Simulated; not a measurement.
Level of theory: DFT PBE, scalar-relativistic, plane waves, PAW. All cells share a 420 eV cutoff and Γ-centred k meshes spaced at most about 0.3 Å⁻¹ (about 0.25 or finer for metals, 2π included). No spin polarisation.

Each guess is relaxed in cell and atoms at zero pressure, on a coarse mesh first where it starts far from rest and then on a converged one. The steps can't lower the symmetry of the start, but it can rise. Energies are static (0 K, no zero-point motion).

Two unrelaxed guesses for Hf₃Si₂O:

A.

```cif
data_structure
_symmetry_space_group_name_H-M 'R-3m:H'
_symmetry_Int_Tables_number 166
_cell_length_a 5.2241
_cell_length_b 5.2241
_cell_length_c 12.3768
_cell_angle_alpha 90.000
_cell_angle_beta 90.000
_cell_angle_gamma 120.000
_cell_volume 292.53
loop_
_atom_site_label
_atom_site_type_symbol
_atom_site_symmetry_multiplicity
_atom_site_Wyckoff_symbol
_atom_site_fract_x
_atom_site_fract_y
_atom_site_fract_z
_atom_site_occupancy
Hf1 Hf 9 e 0.00000 0.50000 0.00000 1
Si1 Si 6 c 0.33333 0.66667 0.79158 1
O1 O 3 b 0.33333 0.66667 0.16667 1
```

B.

```cif
data_structure
_symmetry_space_group_name_H-M 'P-6m2'
_symmetry_Int_Tables_number 187
_cell_length_a 4.0603
_cell_length_b 4.0603
_cell_length_c 8.8452
_cell_angle_alpha 90.000
_cell_angle_beta 90.000
_cell_angle_gamma 120.000
_cell_volume 126.29
loop_
_atom_site_label
_atom_site_type_symbol
_atom_site_symmetry_multiplicity
_atom_site_Wyckoff_symbol
_atom_site_fract_x
_atom_site_fract_y
_atom_site_fract_z
_atom_site_occupancy
Hf1 Hf 1 f 0.66667 0.33333 0.50000 1
Hf2 Hf 1 a 0.00000 0.00000 0.00000 1
Hf3 Hf 1 b 0.00000 0.00000 0.50000 1
Si1 Si 2 h 0.33333 0.66667 0.25167 1
O1 O 1 e 0.66667 0.33333 0.00000 1
```

Task: Do they relax into the same structure? If not, which is lower?

Result: No. A ends lower, by 0.62 eV/atom. A: R-3m at 16.3 Å³/atom → R-3m at 16.2 Å³/atom; B: P-6m2 at 21.0 Å³/atom → P-6m2 at 16.6 Å³/atom. Counting Hf or Si atoms around O (for each partner element, those within 1.25 times its shortest distance or 1.15 times the sum of covalent radii, where it is the nearest in units of that sum or under 1.3), the end of A has O 6 and the end of B has O 5. The end of A holds Si–Si pairs (shortest 2.23 Å); in the end of B the shortest Si–Si distance is 2.56 Å, near bonding range too. End of A. Conventional cell: a = 5.942 Å, c = 9.507 Å. Hf has 2 O at 2.34 Å, 2 Si at 2.68 Å and 4 Hf at 2.97 Å; Si is surrounded by 1 Si at 2.23 Å and 3 Hf at 2.68 Å; O is surrounded by 6 Hf at 2.34 Å. End of B. Conventional cell: a = 4.499 Å, c = 5.696 Å. Hf on its first site is surrounded by 3 Hf at 2.60 Å, 2 O at 2.85 Å and 6 Si at 2.89 Å; around Si lie 1 Si at 2.56 Å, 9 Hf at 2.89–3.04 Å, 3 O at 3.04 Å and 1 Si at 3.14 Å; O is surrounded by 3 Hf at 2.60 Å, 2 Hf at 2.85 Å and 6 Si at 3.04 Å; 2 more sites not described.

Ends held by symmetry can be saddle points. Neither end is the lowest form computed: that has space group P-3m1 (No. 164) and lies 104 meV/atom below the better end. Spin–orbit coupling, which can matter for Hf, is left out. Some types were kept out of the candidates beforehand, so the set may lack a known form.
